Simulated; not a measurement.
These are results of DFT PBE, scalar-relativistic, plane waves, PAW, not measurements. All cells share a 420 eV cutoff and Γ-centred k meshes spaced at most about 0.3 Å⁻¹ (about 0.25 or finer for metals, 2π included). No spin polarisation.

All energies are static (0 K, no zero-point motion).

Problem. Order these relaxed structures of CdSn2O3 by energy, lowest first, with the energy over the lowest of them.
A.

```
CELL_PARAMETERS angstrom
3.87018 -4.96012 0.00000
3.87018 4.96012 0.00000
0.00000 0.00000 3.26162
ATOMIC_POSITIONS crystal
Cd 0.00000 0.00000 0.50000
Sn 0.50000 0.00000 0.00000
Sn 0.00000 0.50000 0.00000
O 0.85264 0.14736 0.00000
O 0.14736 0.85264 0.00000
O 0.50000 0.50000 0.50000
```

B.

```
CELL_PARAMETERS angstrom
6.08586 0.00000 0.00000
-3.04293 5.27051 0.00000
0.00000 0.00000 3.07327
ATOMIC_POSITIONS crystal
Cd 0.00000 0.00000 0.00000
Sn 0.33333 0.66667 0.50000
Sn 0.66667 0.33333 0.50000
O 0.50000 0.00000 0.00000
O 0.00000 0.50000 0.00000
O 0.50000 0.50000 0.00000
```

Solution. B (0 meV/atom), A (531 meV/atom). Forms: B P6/mmm; A Cmmm. Counting O atoms around Cd and Sn (those within 1.25 times the shortest such distance or 1.15 times the sum of covalent radii, 1.27 where that leaves under three; the shortest distance is added where it exceeds 1.18 times the sum of covalent radii): B has Cd 6 from 3.0 Å, Sn 6; A has Cd 4, Sn 2. Both come from invented guesses. Shaken at random and relaxed again, B falls into a cell with space group P3m1 (No. 156), 171 meV/atom lower and the lowest form computed, so it is a saddle point or a shallow minimum.

O stands nearly free of neighbours here, and without spin polarisation the energy of such atoms comes out too high. Cells without such a test can be saddle points. Some types were kept out of the candidates beforehand, so the set may lack a known form.
